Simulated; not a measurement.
Level of theory: DFT PBE, scalar-relativistic, plane waves, PAW. All cells share a 420 eV cutoff and Γ-centred k meshes spaced at most about 0.3 Å⁻¹ (about 0.25 or finer for metals, 2π included). No spin polarisation.

Temperature and zero-point effects are left out.

**Question.** Which of these relaxed structures of SrPd5 is the lowest in energy?
A.

Space group P6/mmm (No. 191). a = 5.460 Å, b = 5.460 Å, c = 4.434 Å, α = 90.00°, β = 90.00°, γ = 120.00°
| atom | site | symmetry | x | y | z |
| --- | --- | --- | --- | --- | --- |
| Sr | 1a | 6/mmm | 0.0000 | 0.0000 | 0.0000 |
| Pd | 2c | -6m2 | 0.6667 | 0.3333 | 0.0000 |
| Pd | 3g | mmm | 0.5000 | 0.0000 | 0.5000 |

B.

Space group F-43m (No. 216). a = 7.628 Å, b = 7.628 Å, c = 7.628 Å, α = 90.00°, β = 90.00°, γ = 90.00°
```json
{"atom": "Sr", "site": "4d", "symmetry": "-43m", "x": "0.2500", "y": "0.2500", "z": "0.7500"}
{"atom": "Pd", "site": "16e", "symmetry": ".3m", "x": "0.3744", "y": "0.1256", "z": "0.3744"}
{"atom": "Pd", "site": "4b", "symmetry": "-43m", "x": "0.5000", "y": "0.0000", "z": "0.0000"}
```

**Answer.** A. The other, B, lies 106 meV/atom higher. Forms: A CaCu5 type, P6/mmm; B F-43m. Counting all near atoms (those within 1.25 times the shortest distance at each site; a plus sign parts nearer from farther groups; a slash parts the counts of unlike sites): A has Sr 6+12, Pd 8/6+6; B has Sr 16, Pd 6+6/16. Origin: A, reached from a cell as deposited in COD, among other starts; B, invented.

Cells relaxed within their symmetry can be saddle points. Some structure types and database cells were kept out of the candidates from the start, so a known form may be missing.
